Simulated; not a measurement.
## La3LuO6 (P3m1) at 2 levels of theory

One geometry, relaxed with PBE; plane waves with PAW potentials, scalar-relativistic. No spin polarisation. Gaps are the least over mesh and band path; pressure is positive in compression.

```cif
data_structure
_symmetry_space_group_name_H-M 'P 1'
_symmetry_Int_Tables_number 1
_cell_length_a 3.8657
_cell_length_b 3.8657
_cell_length_c 12.1755
_cell_angle_alpha 90.000
_cell_angle_beta 90.000
_cell_angle_gamma 120.000
_cell_volume 157.57
loop_
_atom_site_label
_atom_site_type_symbol
_atom_site_fract_x
_atom_site_fract_y
_atom_site_fract_z
_atom_site_occupancy
La1 La 0.66667 0.33333 0.37135 1
La2 La 0.66667 0.33333 0.89229 1
La3 La 0.33333 0.66667 0.62880 1
Lu1 Lu 0.33333 0.66667 0.12982 1
O1 O 0.66667 0.33333 0.16405 1
O2 O 0.66667 0.33333 0.67900 1
O3 O 0.33333 0.66667 0.30796 1
O4 O 0.33333 0.66667 0.82862 1
O5 O 0.00000 0.00000 0.00823 1
O6 O 0.00000 0.00000 0.48989 1
```

| level | cutoff (eV) | k mesh | gap (eV) | pressure (GPa) |
| --- | --- | --- | --- | --- |
| PBE | 420 | 6×6×2 | 3.80 | 0.0 |

Q: What comes out on the same cell with LDA?

A:
| level | cutoff (eV) | k mesh | gap (eV) | pressure (GPa) |
| --- | --- | --- | --- | --- |
| LDA | 420 | 6×6×2 | 3.70 | -8.7 |

Spin-orbit coupling matters for the bands of heavy elements and is left out.

The structure comes from a generated guess; another structure or a mixture of phases may lie lower.

Wall time of the runs with 10 atoms in the input, where recorded: PBE cell relaxation, 1.8 min; LDA single point, 3 min; PBE single point, 3.2 min. They ran on one thread of Intel Xeon at 2.7 GHz. Launch command: `dft run input.yaml --threads 1 --pin off --max-ram 2560MiB --backend cpu --events-out ev --progress --plain --runs-dir out`. The times give a sense of scale, and aren't a controlled comparison. The hosts were shared, and the program was a development build.
